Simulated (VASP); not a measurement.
Crystal: NbGaI2.

```
Nb Ga I
1.0
     4.65172    0.00000    0.00000
    -2.32586    4.02851    0.00000
     0.00000    0.00000    5.90014
Nb Ga I
1 1 2
Direct
  0.00000 0.00000 0.50000
  0.00000 0.00000 0.00000
  0.33333 0.66667 0.27030
  0.66667 0.33333 0.72970
```

The cell was built by a generator and needn't be a form met in nature.

- Program: VASP 6.6.1
- Task: relaxation of cell and atoms
- Functional: PBE
- Potentials or basis: VASP PAW PBE potentials, release 64 (Nb_sv, Ga_d, I)
- Cutoff: 600 eV
- k mesh: 7 × 7 × 5
- Occupations: gaussian, width 0.05 eV
- Spin: no spin polarisation

At the start: pressure -0.1 GPa; volume 27.64 Å³/atom.

Q: How do energy, volume and symmetry change on relaxing?

A: Over 11 steps the energy falls by 98.0 meV/atom and the volume is 28.44 Å³/atom (+2.9 %); space group P-3m1 (No. 164, to 0.05 Å).

The path:
```tsv
step	energy change (eV)	largest force (eV/Å)	pressure (GPa)	volume (Å³)
1	0.0000	0.8517	-0.07	110.57
2	-0.2083	0.5780	0.04	110.26
3	-0.3283	0.3295	0.76	109.47
4	-0.3283	0.3187	0.82	109.41
5	-0.3500	0.2998	-0.25	112.25
6	-0.3539	0.2956	-0.81	113.99
7	-0.3712	0.2212	-0.53	113.63
8	-0.3870	0.0664	0.08	112.93
9	-0.3872	0.0446	0.18	112.84
10	-0.3911	0.0150	0.07	113.35
11	-0.3921	0.0148	-0.01	113.76
```

Final structure:
```
Nb Ga I
1.0
     4.90775    0.00000    0.00000
    -2.45387    4.25023    0.00000
     0.00000    0.00000    5.45375
Nb Ga I
1 1 2
Direct
  0.00000 0.00000 0.50000
  0.00000 0.00000 0.00000
  0.33333 0.66667 0.31790
  0.66667 0.33333 0.68210
```

Cost: the PBE cell relaxation behind this (4 atoms in its input) took 5.6 min of wall time on one MPI rank of Intel Xeon 6975P-C (Granite Rapids). Command: `mpirun -np 1 vasp_std > vasp.out`. The host was shared with other jobs, which can slow a run.
